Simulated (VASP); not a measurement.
Runs of VASP 6.6.1 on AlBiF2. The cell holds a slab with vacuum, 4 atoms: a = 4.746 Å, b = 4.746 Å, c = 33.253 Å, α = 90.00°, β = 90.00°, γ = 120.00°. The cell was built by a generator and needn't be a form met in nature.

```csv
cell,k mesh,smearing,gap on the mesh (eV),largest force (eV/Å)
"P3m1, 162.17 Å³/atom",6 × 6 × 1,gaussian 0.1 eV,0.32,0.13
"P3m1, 133.69 Å³/atom",6 × 6 × 1,gaussian 0.1 eV,(a),2.16
"P3m1, 162.29 Å³/atom",9 × 9 × 1,gaussian 0.02 eV,0.33,0.13
"P3m1, 162.17 Å³/atom",9 × 9 × 1,gaussian 0.02 eV,0.33,0.14
```

Alike in all rows: task single point; level PBE+D3(BJ); potentials or basis VASP PAW PBE potentials, release 64 (Al, Bi_d, F); no spin polarisation; cutoff (eV) 520.

Task: Estimate the missing entries.

Result: (a) 0.49.

Caveats: spin-orbit coupling is left out, which as a rule narrows the gap of such compounds by several tenths of an eV.

A k mesh can miss the band edges, and the runs leave out spin-orbit coupling on Bi.

Timing: 4 timed runs behind this (PBE+D3(BJ) single point; inputs of 4 atoms) needed 2.8 to 6.5 min of wall time each, on one MPI rank of Intel Xeon 6975P-C (Granite Rapids). Launch command: `mpirun -np 1 vasp_std > vasp.out`. The hosts were shared with other jobs, which can slow a run.
